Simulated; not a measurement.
## 5 guesses for Na₂GaCl₃ and where they end

Computed with an electronic-structure code, DFT PBE, scalar-relativistic, plane waves, PAW. All cells share a 420 eV cutoff and Γ-centred k meshes spaced about 0.3 Å⁻¹ or finer (0.25 for metals, 2π included). No spin polarisation in the final relaxations.

Each guess was relaxed in cell and atoms at zero pressure, within the symmetry of its start. All energies are static (0 K, no zero-point motion). Coordination counts Cl atoms around Ga and Na (those within 1.25 times the shortest such distance or 1.15 times the sum of covalent radii; a plus sign parts nearer from farther groups; the shortest distance is added where it is long for a bond).

```
guess      made from  start group  V start (Å³/atom)  end group  V end (Å³/atom)  coordination at the end  gap on mesh (eV)  E over the lowest end (meV/atom)
    1  Zr2Sb3Pd type        P-4m2               24.0      P-4m2             28.6    Na 5, Ga 4 from 2.8 Å              2.01                                 0
    2  Pr3MgAl2 type       P4/mmm               29.3     P4/mmm             22.6    Na 8, Ga 8 from 3.2 Å              2.97                                45
    3  Zr2Al3Co type         R-3m               26.7       R-3m             36.2    Na 3, Ga 6 from 3.0 Å              2.13                               118
    4    random cell         P4mm               26.7          ?                ?                        ?                 ?                                 ?
    5    random cell       I4/mmm               26.5     I4/mmm             32.0  Na 4, Ga 2+4 from 3.0 Å              3.04                                88
```

Guess 4 as it starts:

```
Na Ga Cl
1.0
     4.95847    0.00000    0.00000
     0.00000    4.95847    0.00000
     0.00000    0.00000    6.51559
Na Ga Cl
2 1 3
Direct
  0.00000 0.50000 0.20993
  0.50000 0.00000 0.20993
  0.00000 0.00000 0.66168
  0.00000 0.00000 0.88670
  0.00000 0.00000 0.25017
  0.50000 0.50000 0.13461
```

Q: Predict the end of this guess and its energy over the lowest end.

A: It ends in space group P4mm (No. 99), with a = 5.188 Å, c = 9.583 Å, 43.0 Å³/atom and a gap of 2.76 eV. It lies 82 meV/atom over the lowest end, above guess 2 and below guess 5. Counting Cl atoms around Ga and Na, this end has Na 4, Ga 1 and the lowest (guess 1) has Na 5, Ga 4 from 2.8 Å.

```cif
data_structure
_symmetry_space_group_name_H-M 'P 1'
_symmetry_Int_Tables_number 1
_cell_length_a 5.1882
_cell_length_b 5.1882
_cell_length_c 9.5833
_cell_angle_alpha 90.000
_cell_angle_beta 90.000
_cell_angle_gamma 90.000
_cell_volume 257.96
loop_
_atom_site_label
_atom_site_type_symbol
_atom_site_fract_x
_atom_site_fract_y
_atom_site_fract_z
_atom_site_occupancy
Na1 Na 0.00000 0.50000 0.17882 1
Na2 Na 0.50000 0.00000 0.17882 1
Ga1 Ga 0.00000 0.00000 0.67367 1
Cl1 Cl 0.00000 0.00000 0.91231 1
Cl2 Cl 0.00000 0.00000 0.29636 1
Cl3 Cl 0.50000 0.50000 0.11304 1
```

The zero of energy is the elements' standard structures at the same level (Cl₂ as a molecule); no fitted shifts are applied.

Q: Is the lowest end bound against the elements?

A: Yes: its formation energy is −1.388 eV/atom. It lies below the elements, which doesn't yet make it stable against other compounds or structures.

No dispersion correction is applied, so the spacing and binding between layers, chains or molecules are poorly described (P-4m2, P4mm), and this can change margins and order among such cells. Kohn–Sham gaps at this level usually fall short of measured ones. With atoms moved at random, P4/mmm (by 96 meV/atom) and P4mm (by 155 meV/atom) fell into a lower structure. Without a clear test, and held by symmetry: P-4m2, I4/mmm and R-3m. A lower structure may well exist outside this small set. Some candidate types were left out of the draw beforehand, so a known form may be missing.

Cost: 10 of the runs behind this (PBE cell relaxation; inputs of 6 atoms) took 6.8 s to 3 min of wall time each (median 41 s), on one thread of Arm Neoverse V1. Launch command: `dft run input.yaml --threads 1 --pin off --max-ram 2560MiB --backend cpu --events-out ev --progress --plain --runs-dir out`. The hosts were shared, and the program was a development build.
